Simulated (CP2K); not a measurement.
NbW:

```xyz
2
Lattice="3.7892 0.0000 0.0000 1.8946 3.2815 0.0000 1.8946 1.0938 3.0938" Properties=species:S:1:pos:R:3 pbc="T T T"
Nb    0.0000    0.0000    0.0000
W     3.7892    2.1877    1.5469
```

The cell was built by a generator and needn't be a form met in nature.

Base run:

| Property | Result |
| --- | --- |
| Program | CP2K 2026.2 |
| Functional | BLYP |
| Potentials or basis | POTENTIAL_UZH Nb GTH-PBE-q13, W GTH-PBE-q14; TZVP-MOLOPT-PBE-GTH basis |
| Density cutoff | 9184 eV |
| k mesh | 9 × 9 × 9 |
| Occupations | fermi-dirac, width 0.05 eV |
| Spin | no spin polarisation |

Its results: band gap on the k mesh none (metal or under the smearing width); pressure 7.5 GPa.

Task: The run is repeated on the same cell with these changes: functional from BLYP to PBE. What comes out?

Result: Band gap on the k mesh none (metal or under the smearing width); pressure 0.2 GPa.

PBE binds more tightly than BLYP, so the same cell stands under less pressure.

Caveats: the basis of atomic orbitals isn't converged, which shifts pressures, moduli and gaps; the potentials were made for another functional, which shifts forces and pressure (some runs).

Of two timed runs behind this (inputs of 2 atoms), the shorter took 1.7 min of wall time and the longer 1.9 min, on one thread of Intel Xeon 6975P-C (Granite Rapids). Launch command: `OMP_NUM_THREADS=1 cp2k.psmp -i nbw_charges.inp -o nbw_charges.out`. The hosts were shared, so the times are rough.
